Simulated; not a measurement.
**Relaxing Li$_{3}$P in the D03 type**

First guess:

```
CELL_PARAMETERS angstrom
0.00000 3.00979 3.00979
3.00979 0.00000 3.00979
3.00979 3.00979 0.00000
ATOMIC_POSITIONS crystal
P 0.00000 0.00000 0.00000
Li 0.50000 0.50000 0.50000
Li 0.25000 0.25000 0.25000
Li 0.75000 0.75000 0.75000
```

Level of theory: DFT, PBE, PAW with the program's default frozen-core files, scalar-relativistic.

Cell and atoms relax within the symmetry of the start on a 11×11×11 k mesh with 0.05 eV Fermi–Dirac smearing.

The start is built from a prototype, known or not as a phase of this compound; the cutoff is 420 eV.

Problem. What is the pressure of the first guess?

Solution. -1.73 GPa.

Problem. What does it relax to?

Solution. a = 5.935 Å, b = 5.935 Å, c = 5.935 Å, α = 90.00°, β = 90.00°, γ = 90.00° (conventional cell), 13.07 Å³ per atom:
```cif
data_structure
_symmetry_space_group_name_H-M 'Fm-3m'
_symmetry_Int_Tables_number 225
_cell_length_a 5.9350
_cell_length_b 5.9350
_cell_length_c 5.9350
_cell_angle_alpha 90.000
_cell_angle_beta 90.000
_cell_angle_gamma 90.000
_cell_volume 209.06
loop_
_atom_site_label
_atom_site_type_symbol
_atom_site_symmetry_multiplicity
_atom_site_Wyckoff_symbol
_atom_site_fract_x
_atom_site_fract_y
_atom_site_fract_z
_atom_site_occupancy
P1 P 4 a 0.00000 0.00000 0.00000 1
Li1 Li 4 b 0.50000 0.00000 0.00000 1
Li2 Li 8 c 0.25000 0.75000 0.75000 1
```

Problem. How much energy does the relaxation release?

Solution. 3 meV/atom.

Run time: the run behind this (4 atoms in its input) took 6.3 s (wall time) on one thread (processor not recorded). The program was a development build.
